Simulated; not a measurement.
Ribbons are cut from the relaxed AlP monolayer (P3m1, bond 2.27 Å, gap on the mesh 2.32 eV); N counts dimer lines (armchair) or zigzag chains, and the edge energy is per length, the mean of both edges over the sheet. Caps count from half an H2 molecule.

The calculation used an electronic-structure code, DFT PBE, scalar-relativistic, plane waves, PAW.

Cutoff 420 eV, Gaussian smearing of 0.05 eV, energies at zero smearing, symmetry of each start kept, collinear spin where a moment is listed.

| start | atoms | k mesh | edge energy (eV/Å) | period (Å) | gap on the mesh (eV) | highest filled level or Fermi level under vacuum (eV) | size of the moment (μB per cell) |
| --- | --- | --- | --- | --- | --- | --- | --- |
| zigzag, N = 3 with H caps* | 8 | 1×1×14 | 0.069 | 3.827 | 2.66 | 5.88 | - |
| zigzag, N = 3 with H caps, edge spins started opposed* | 8 | 1×1×14 | 0.068 | 3.835 | 2.71 | - | 0.00 |

A dash: not computed, or not clear enough to read.

* ends far from its start.

Edges run without spin may have a lower magnetic state.

Cost: 2 runs of about 67 core-minutes in all, on AMD EPYC 7R43 (Zen 3) (shared hosts).